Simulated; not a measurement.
Ribbons are cut from the relaxed MoS2 monolayer (P-6m2, bond 2.41 Å, gap on the mesh 1.66 eV); N counts dimer lines (armchair) or zigzag chains, and the edge energy is per length, the mean of both edges over the sheet.

These are results of an electronic-structure code, DFT PBE, scalar-relativistic, plane waves, PAW, not measurements.

Cutoff 420 eV, Gaussian smearing of 0.05 eV, energies at zero smearing, symmetry of each start kept, collinear spin where a moment is listed.

Q: Order these by edge energy, lowest first.
A. zigzag, N = 4, edge spins started opposed
B. armchair, N = 6

A: A (0.694 eV/Å), B (0.720 eV/Å).

```csv
start,atoms,k mesh,edge energy (eV/Å),period (Å),gap on the mesh (eV),size of the moment (μB per cell)
"zigzag, N = 4, edge spins started opposed",12,1×1×17,0.694,3.130,0,0.47
"armchair, N = 6",18,1×1×6,0.720,5.446,0.46,-
```

Edges run without spin may have a lower magnetic state.

Cost: 2 runs of about 21 core-minutes in all, on Intel Xeon 6975P-C (Granite Rapids) (shared hosts).